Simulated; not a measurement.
Input

```yaml
crystal:
  lattice:
    - [2.7939999041, 0.0, 0.0]
    - [-1.396999952, 2.4196748951, 0.0]
    - [0.0, 0.0, 4.6813753791]
  atoms:
    - { symbol: Au, position: [0.3333333333, 0.6666666667, 0.25] }
    - { symbol: Au, position: [0.6666666667, 0.3333333333, 0.75] }
hamiltonian:
  xc: pbe
  pseudopotentials:
    kind: paw
    paw:
      Au: "pseudopotentials/Au.paw"
basis:
  ecutwfc: 420
  fft_grid_basis: typed
kpoints:
  mp_grid: { grid: [14, 14, 7], shift: [0, 0, 0] }
magnetization:
  spin_polarized: false
scf:
  occupations: { method: fermi_dirac, width: 0.1 }
  lower_state_search: "off"
output:
  stress: true
  write_density: true
  write_potential: true
  elf: true
  volumetric_format: npy
```

Terminal output

```
Engine: dft, x86_64-unknown-linux-gnu
Pseudopotentials: kind: paw
Pseudopotential: Au, paw, valence charge 19, recommended cutoff 420 eV (normal) 
Functional definition: PBE
  parameter kappa = 0.804
  parameter beta = 0.06672455060314922
  exchange = pbe_x(kappa = kappa, mu = beta*pi^2/3)
  correlation = pbe_c(beta = beta)
Crystal: 2 atoms, lattice volume = 31.649 Å³
Basis set: ecut = 420 eV, 627 PW (Γ)
Bands: 23, of which v1, the nominal top of the filled ones, is band 19 counted from 1 (18 counted from 0)
Symmetry: 24 space group operations
Space group: P63/mmc (ITA 194), of the structure as read, at distance tolerance 3.2e-5 Å
k-points: 96 of 1372
Non-local potential: Au, projectors of the file, l = 0: 3, l = 1: 2, l = 2: 2, l = 3: 1
PAW form: soft (Blöchl's): semilocal exchange-correlation on the pseudo side does not see the compensation charge
PAW one-centre angular grid: Au, 590 points (default); XC on 64 Gauss nodes
Initial density: superposition of atomic densities (neutral atoms: chi_scale 0, normalization atom), corrected by the library's trained network
Initial wavefunctions: pseudopotential atomic-orbital guess
Functional: x = pbe(κ = 0.804, μ = 0.2195149727645171), c = pbe(β = 0.06672455060314922)
SCF iter   1: F=—  HF=-26298.334183 eV  |F-HF|=—  |Δ(HF+E_count)|=         —  Δρ=2.44e-3  dr2=5.23e-4  ethr=1.77e-3  ⟨swp⟩=4.4  Hψ=8226  notcnv=0
SCF iter   2: F=—  HF=-26298.335615 eV  |F-HF|=—  |Δ(HF+E_count)|=   1.43e-3  Δρ=1.41e-3  dr2=1.67e-4  ethr=1.38e-6  ⟨swp⟩=2.8  Hψ=5071  notcnv=0
SCF iter   3: F=—  HF=-26298.335965 eV  |F-HF|=—  |Δ(HF+E_count)|=   3.50e-4  Δρ=1.56e-4  dr2=2.72e-6  ethr=4.39e-7  ⟨swp⟩=2.0  Hψ=3269  notcnv=0
SCF iter   4: F=—  HF=-26298.335968 eV  |F-HF|=—  |Δ(HF+E_count)|=   2.97e-6  Δρ=2.14e-5  dr2=7.06e-8  ethr=7.17e-9  ⟨swp⟩=2.2  Hψ=3516  notcnv=0
iter 5 did not close the SCF: its close was put off for the readings that it lacked (scf_convergence_deferred on its scf_iter line)
SCF iter   5: F=-26298.335968 eV  HF=-26298.335968 eV  |F-HF|=2.70e-9  |Δ(HF+E_count)|=   7.26e-8  Δρ=5.33e-6  dr2=4.21e-9  ethr=1.86e-10  ⟨swp⟩=2.3  Hψ=3837  notcnv=0
SCF iter   6: F=-26298.335968 eV  HF=-26298.335968 eV  |F-HF|=1.82e-11  |Δ(HF+E_count)|=   2.97e-9  Δρ=1.14e-6  dr2=3.25e-10  ethr=1.11e-11  ⟨swp⟩=4.4  Hψ=11623  notcnv=0
SCF 1 converged in 6 iterations: F = -26298.335968 eV  dr2 = 3.25e-10
SCF converged after 6 iterations
Free energy (F): -26298.335968 eV
Harris-Foulkes:  -26298.335968 eV  (|F-HF|=1.82e-11)
Internal energy: -26298.306877 eV  (E = F + TS)
E sigma→0 (E₀):  -26298.321423 eV
Entropy (-TS):   -0.029091 eV (-14.546 meV/atom)
Fermi energy:    22.796173 eV
--- Per-component energies (eV) ---
  E_band       = -344.987888
  E_kinetic    = 1214.266346
  E_local      = -3188.007765  (includes V_loc(G=0)·N_el)
  E_nonlocal   = 148.201299
  E_hartree    = 1378.488850
  E_xc         = -458.240578
  E_vxc        = -553.558477  (∫ρ·V_xc dr)
  E_paw        = -19413.455927  (= ΣΔE_a)
  E_vpaw       = -722.870554  (= ΣTr[D̂ρ^β])
  E_aug_tail   = 0.002925  (compensation charges beyond the density's cutoff)
  E_ewald      = -5979.562027
  E_smearing   = -0.029091  (= −TS)
  E_closure    = 0.000000  (closes the sum)
  Σ components = -26298.335968   (vs F -26298.335968, Δ=0.00e0)
--- Stress (GPa, compression-positive) ---
       26.339941      -0.000000       0.000000
       -0.000000      26.339941       0.000000
        0.000000       0.000000      25.312023
  P = ⅓ Tr σ = 25.9973 GPa (259.973 kbar)
--- Band table (eV; the first three rows and the last of 96) ---
  k-point 0: bands = ["-82.9527", "-82.9373", "-34.5463", "-34.3173", "-34.3173", "-34.2796", "-34.2796", "-34.2751", "12.1003", "14.6582", "17.4702", "17.7693", "17.7693", "18.1327", "18.1327", "18.9133", "18.9133", "20.4886", "20.4886", "21.2591", "25.8935", "37.2170", "38.4828"]
  k-point 1: bands = ["-82.9519", "-82.9381", "-34.5331", "-34.3154", "-34.3154", "-34.2887", "-34.2814", "-34.2814", "12.2821", "14.6530", "17.4226", "17.7264", "17.7264", "18.0747", "18.0747", "19.0576", "19.0576", "20.2997", "20.4607", "20.4607", "27.1851", "36.8221", "38.8968"]
  k-point 2: bands = ["-82.9498", "-82.9402", "-34.4959", "-34.3268", "-34.3102", "-34.3102", "-34.2867", "-34.2867", "12.7984", "14.5721", "17.3230", "17.6713", "17.6713", "17.9345", "17.9345", "18.7771", "19.3957", "19.3957", "20.3515", "20.3515", "29.7379", "36.2690", "38.3461"]
  k-point 95: bands = ["-82.9302", "-82.9300", "-34.5202", "-34.5164", "-34.4703", "-34.4557", "-34.3407", "-34.3365", "16.0831", "16.2093", "16.8286", "16.9400", "17.6311", "17.7800", "18.7214", "18.9441", "20.5040", "20.6058", "26.4580", "27.0071", "27.6480", "28.3562", "29.6811"]
```

Command:

```sh
dft run input.yaml --threads 1 --pin off --max-ram 3584MiB --backend cpu --events-out ev --progress --plain --runs-dir out
```

On 1 thread of Intel(R) Xeon(R) Platinum 8259CL CPU @ 2.50GHz (Skylake/Cascade Lake) (shared host) this took about 5.8 s of wall time and 5.2 s of CPU time.
